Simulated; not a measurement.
All numbers below come from an electronic-structure code, DFT PBE, scalar-relativistic, plane waves, PAW. All cells share a 420 eV cutoff and Γ-centred k meshes spaced at most about 0.3 Å⁻¹ (about 0.25 or finer for metals, 2π included). No spin polarisation.

All energies are static (0 K, no zero-point motion).

Two relaxed structures of Sc₂GaN₂:

A.

```cif
data_structure
_symmetry_space_group_name_H-M 'P-1'
_symmetry_Int_Tables_number 2
_cell_length_a 3.6230
_cell_length_b 6.4453
_cell_length_c 7.2620
_cell_angle_alpha 100.363
_cell_angle_beta 104.137
_cell_angle_gamma 90.200
_cell_volume 161.56
loop_
_atom_site_label
_atom_site_type_symbol
_atom_site_symmetry_multiplicity
_atom_site_Wyckoff_symbol
_atom_site_fract_x
_atom_site_fract_y
_atom_site_fract_z
_atom_site_occupancy
Sc1 Sc 2 i 0.32730 0.93260 0.65844 1
Sc2 Sc 2 i 0.83202 0.46338 0.66783 1
Ga1 Ga 2 i 0.02083 0.80662 0.03642 1
N1 N 2 i 0.16957 0.88247 0.33673 1
N2 N 2 i 0.68190 0.38501 0.36247 1
```

B.

```cif
data_structure
_symmetry_space_group_name_H-M 'I4/mmm'
_symmetry_Int_Tables_number 139
_cell_length_a 3.9985
_cell_length_b 3.9985
_cell_length_c 10.5338
_cell_angle_alpha 90.000
_cell_angle_beta 90.000
_cell_angle_gamma 90.000
_cell_volume 168.42
loop_
_atom_site_label
_atom_site_type_symbol
_atom_site_symmetry_multiplicity
_atom_site_Wyckoff_symbol
_atom_site_fract_x
_atom_site_fract_y
_atom_site_fract_z
_atom_site_occupancy
Sc1 Sc 4 e 0.00000 0.00000 0.31308 1
Ga1 Ga 2 a 0.00000 0.00000 0.00000 1
N1 N 4 d 0.00000 0.50000 0.25000 1
```

Question: Which is lower in energy, and by how much?

Answer: A is lower, by 0.30 eV/atom. A has space group P-1 (No. 2), 16.2 Å³/atom and no gap on its mesh; B has space group I4/mmm (No. 139), 16.8 Å³/atom and no gap. Counting N atoms around Ga and Sc (those within 1.25 times the shortest such distance or 1.15 times the sum of covalent radii, 1.27 where that leaves under three; the shortest distance is added where it exceeds 1.18 times the sum of covalent radii), A has Sc 4, Ga 1 and B has Sc 4, Ga 8 from 3.3 Å. The denser one is the lower, and pressure would at first widen the difference. In A, Sc on its first site has 1 N at 2.02 Å, 3 N at 2.16–2.23 Å, 2 Ga at 3.06 Å and 3 Sc at 3.10–3.12 Å; Ga has 1 N at 2.08 Å, 1 Ga at 2.64 Å and 4 Sc at 2.95–3.08 Å; N on its first site has 1 Ga at 2.08 Å and 4 Sc at 2.16–2.23 Å; 2 more sites not described. In B, Sc is surrounded by 4 N at 2.11 Å, 4 Sc at 3.12 Å and 5 Ga at 3.30–3.45 Å; Ga is surrounded by 10 Sc at 3.30–3.45 Å and 8 N at 3.31 Å; N is surrounded by 4 Sc at 2.11 Å, 4 N at 2.83 Å and 4 Ga at 3.31 Å. Origin: A, invented, then shaken at random and relaxed again; B, invented. The lowest form computed isn't among them: it has space group I4/mmm (No. 139), 13.5 Å³/atom and lies 112 meV/atom below the best shown.

A magnetic state wasn't ruled out in cells without spin, among them I4/mmm. Cells relaxed within their symmetry can be saddle points. Some candidate types were left out of the draw beforehand, so a known form may be missing.
